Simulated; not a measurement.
A series in volume per atom on MnAs

All results are calculated. Periodic Kohn-Sham DFT of a crystal at fixed atoms; pressure and stress are positive in compression; the energy is the free energy less that of spherical unpolarised free atoms; site moments are those in the method's own spheres, positive along +z.

Cell of the first row (space group Fm-3m, No. 225):
```
MnAs
1.0
      0.0000     2.5392     2.5392
      2.5392     0.0000     2.5392
      2.5392     2.5392     0.0000
Mn As
1 1
Direct
  0.00000 0.00000 0.00000
  0.50000 0.50000 0.50000
```

Settings of every row: method all-electron LAPW; functional PBE; relativity scalar; k mesh 12x12x12; filling fermi-dirac; smearing width 0.08 eV; basis error target 1 meV/atom; nucleus gaussian.

Atom:
| element | start moment (bohr magneton) |
| --- | --- |
| Mn | 4 |
| As | 0 |

Limits: the cell comes from a prototype or a list of computed structures and needn't be the stable phase; with one magnetic atom in the cell only parallel moments are possible.

| row | volume per atom (Å³) | energy less free atoms (eV/atom) | pressure (GPa) | cell moment (bohr magneton) |
| --- | --- | --- | --- | --- |
| 1 | 16.372 | -7.1052 | 4.186 | 3.547 |
| 2 | 16.802 | -7.1135 | 1.998 | 3.624 |
| 3 | 17.233 | ? | ? | ? |
| 4 | 17.664 | -7.1138 | -1.747 | 3.743 |
| 5 | 18.095 | -7.1069 | -3.326 | 3.789 |

Question: what energy less free atoms and pressure should row 3 give?

Worked fit of energy less free atoms. Take u = (V_r/V)^(2/3) − 1 with V_r = 17.233 Å³ an atom, which is twice the finite (Eulerian) strain; such expansions in the strain, on which the Birch-Murnaghan equation of state is built, carry the rest volume and the bulk modulus. The shown rows have u = 0.03476, 0.01703, -0.01633, -0.03202. Least squares give energy less free atoms = −7.11617 + 0.001 × u + 9.061 × u² eV/atom; a straight line predicts inner rows, each left out in turn, worse (root mean square 0.0058 against 6.8e-05 eV/atom). All shown rows lie on it to the printed digit. Its lowest point lies at u = -0.0001, or V = 17.23 Å³ an atom, and the curvature there gives the bulk modulus at fixed shape and fractions, B = (4/9)(1 + u)² E″(u)/V = 74.9 GPa. The withheld row has u = 0, so the fit gives −7.11617 + 0.001 × (0) + 9.061 × (0)² = -7.1162 eV/atom.

The calculation gave -7.1162 eV/atom. The fit meets it to the printed digit.

Worked fit of pressure. Take u = (V_r/V)^(2/3) − 1 with V_r = 17.233 Å³ an atom, which is twice the finite (Eulerian) strain; such expansions in the strain, on which the Birch-Murnaghan equation of state is built, carry the rest volume and the bulk modulus. The shown rows have u = 0.03476, 0.01703, -0.01633, -0.03202. Least squares give pressure = 0.0233 + 111.914 × u + 226.73 × u² GPa; a straight line predicts inner rows, each left out in turn, worse (root mean square 0.15 against 0.0078 GPa). The rows lie off it by -0.001, 0.003, -0.003, 0.002. The pressure vanishes at u = -0.0002, or V = 17.24 Å³ an atom, and there the bulk modulus at fixed shape and fractions is B = −V dP/dV = (2/3)(1 + u) dP/du = 74.5 GPa. The withheld row has u = 0, so the fit gives 0.0233 + 111.914 × (0) + 226.73 × (0)² = 0.023 GPa.

The calculation gave 0.021 GPa. The fit lies 0.002 GPa (9.5 % of the value, 0.027 % of the column's range) above it; its largest miss of a shown row is 0.003 GPa.

The other values of row 3: cell moment 3.689 bohr magneton.

Run times: 5 timed runs behind this (inputs of 2 atoms) needed 31 to 43 s of wall time each (median 34 s), on one thread (processor not recorded). Launch command: `dft run input.yaml --threads 1 --pin off --max-ram 3072MiB --backend cpu --events-out ev --progress --plain --runs-dir out`. The program was a development build.
